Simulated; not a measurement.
## Pressure against volume in Ho3N

The structure comes from a generated guess, relaxed at this level; another structure or a mixture of phases may lie lower.

Method: DFT PBE, scalar-relativistic, plane waves, PAW, and for the lanthanide a 4f-in-core norm-conserving potential. The final run on the 4-atom cell used 690 eV, a Γ-centred 14×14×14 mesh, 0.10 eV smearing and no spin polarisation.

```cif
data_structure
_symmetry_space_group_name_H-M 'I4/mmm'
_symmetry_Int_Tables_number 139
_cell_length_a 3.5433
_cell_length_b 3.5433
_cell_length_c 14.1543
_cell_angle_alpha 90.000
_cell_angle_beta 90.000
_cell_angle_gamma 90.000
_cell_volume 177.71
loop_
_atom_site_label
_atom_site_type_symbol
_atom_site_symmetry_multiplicity
_atom_site_Wyckoff_symbol
_atom_site_fract_x
_atom_site_fract_y
_atom_site_fract_z
_atom_site_occupancy
Ho1 Ho 4 e 0.50000 0.50000 0.16355 1
Ho2 Ho 2 a 0.00000 0.00000 0.00000 1
N1 N 2 b 0.50000 0.50000 0.00000 1
```

The cell was set to several volumes, with shape and atoms relaxed at each where symmetry leaves them free. Pressure is positive in compression, and energies count from the lowest row. No row has a gap on its mesh.

```csv
row,V (Å³/atom),P (GPa),ΔE (meV/atom)
1,19.548,11.58,86.3
2,20.214,?,?
3,20.880,4.88,19.1
4,21.547,2.23,4.5
5,22.213,0.01,0.0
6,22.880,-1.86,4.1
7,23.546,-3.38,15.1
8,24.435,-5.00,38.7
```

Question: Find B = −V·ΔP/ΔV from rows 4 and 6 and from rows 1 and 3, and from the two its slope B′ and its value B0 at zero pressure.

Answer: Rows 4 and 6 give −(21.547 + 22.880)/2 × (-1.86 − (2.23))/(22.880 − 21.547) = 68.2 GPa at a mean pressure of 0.18 GPa. Rows 1 and 3 give −(19.548 + 20.880)/2 × (4.88 − (11.58))/(20.880 − 19.548) = 101.7 GPa at a mean pressure of 8.23 GPa. So B′ = (101.7 − 68.2)/(8.23 − (0.18)) = 4.16 and B0 = 68.2 − 4.16 × (0.18) = 67.5 GPa. A third-order Birch–Murnaghan fit to all the energies gives B0 = 67.3 GPa and B′ = 4.8.

Question: Estimate the pressure and energy of row 2.

Answer: From row 5, V0 = 22.213 × (1 + (0.01)/67.5) = 22.216 Å³/atom. Murnaghan's form P = (B0/B′)·[(V0/V)^B′ − 1] gives (67.5/4.16) × [(22.216/20.214)^4.16 − 1] = 7.81 GPa; the computed pressure is 7.98 GPa, so the estimate is off by -0.17 GPa. The work of compression from row 3, with the mean of the two pressures, gives ΔE = 19.1 + (7.81 + 4.88)/2 × (20.880 − 20.214)/160.2 × 1000 = 45.5 meV/atom (1 eV/Å³ = 160.2 GPa); the computed value is 45.8 meV/atom.

All volumes keep the k mesh of the relaxed cell. A later test with randomly moved atoms came back to the same energy, though modes that don't fit the test's cell weren't probed.

The lanthanide is trivalent by construction, without f bands, f moments or other valences.

Wall time of the runs with 4 atoms in the input, where recorded: PBE cell relaxation (2 runs), 2.4 to 5.1 min each; PBE fixed-volume relaxation (7 runs), 4 to 6.3 min each. They ran on one thread of Intel Xeon at 2.7 GHz. Launch command: `dft run input.yaml --threads 1 --pin off --max-ram 2816MiB --backend cpu --events-out ev --progress --plain --runs-dir out`. The times give a sense of scale, and aren't a controlled comparison. The hosts were shared with other jobs. The program was a development build.
